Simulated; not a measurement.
An ordered 4-atom cell of NaTlS₂ on the zincblende lattice (R3m) was relaxed with 5 functionals in a plane-wave code, cell and atoms free, the symmetry of the start kept (meshes: PBE 6×6×6, r2SCAN 6×6×6, PBEsol 6×6×6, LDA 6×6×6, HSE06 4×4×4). No spin polarisation and no zero-point or thermal motion; the cell was built from a prototype and may be hypothetical.

The PBE result:
```
CELL_PARAMETERS angstrom
2.14473 1.23826 7.41077
-2.14473 1.23826 7.41077
0.00000 -2.47652 7.41077
ATOMIC_POSITIONS crystal
Na 0.00435 0.00435 0.00435
Tl 0.49018 0.49018 0.49018
S 0.38130 0.38130 0.38130
S 0.87416 0.87416 0.87416
```

Space group R3m (No. 160), trigonal; conventional cell a = 4.289 Å, c = 22.232 Å, 29.52 Å³ an atom. Around Na lie 4 S at 2.66–2.89 Å; around Tl lie 4 S at 2.42–2.72 Å; around S lie 1 Tl at 2.42 Å and 3 Na at 2.66 Å; around S lie 3 Tl at 2.72 Å and 1 Na at 2.89 Å.

Task: What lattice does LDA give?

Result: a = 4.140 Å, c = 21.704 Å; the volume differs by -9.0 % from PBE's. Na is surrounded by 4 S at 2.58–2.77 Å; Tl is surrounded by 4 S at 2.37–2.64 Å; S is surrounded by 1 Tl at 2.37 Å and 3 Na at 2.58 Å (further sites aren't listed).

Task: How does the cell change with PBEsol?

Result: a = 4.198 Å, c = 22.105 Å; the volume differs by -4.8 % from PBE's. Na is surrounded by 4 S at 2.63–2.85 Å; Tl is surrounded by 4 S at 2.39–2.67 Å; S is surrounded by 1 Tl at 2.39 Å and 3 Na at 2.63 Å (further sites aren't listed).

Task: Held at the r2SCAN cell, what mean stress do LDA and PBE find, and does its sign point to their own minimum?

Result: Yes. LDA -1.91 GPa, and its relaxed volume is -5.5 % from r2SCAN's; PBE +1.30 GPa, and its relaxed volume is +3.9 % from r2SCAN's. Compression counts positive, so a positive stress asks for a larger cell.

Wall times with 4 atoms in the input: LDA single point, 20 s; PBE band structure, 23 s; LDA relaxation, 37 s; PBEsol relaxation, 53 s; PBE relaxation, 66 s; r2SCAN relaxation, 98 s; HSE06 relaxation, 8.4 min. They ran on 2 threads of Arm Neoverse N1. Launch command: `dft run input.yaml --threads 2 --pin off --max-ram 2211MiB --backend cpu --events-out ev --progress --plain --runs-dir out`. Each time covers all that its run computed. The hosts were shared, and the program was a development build.
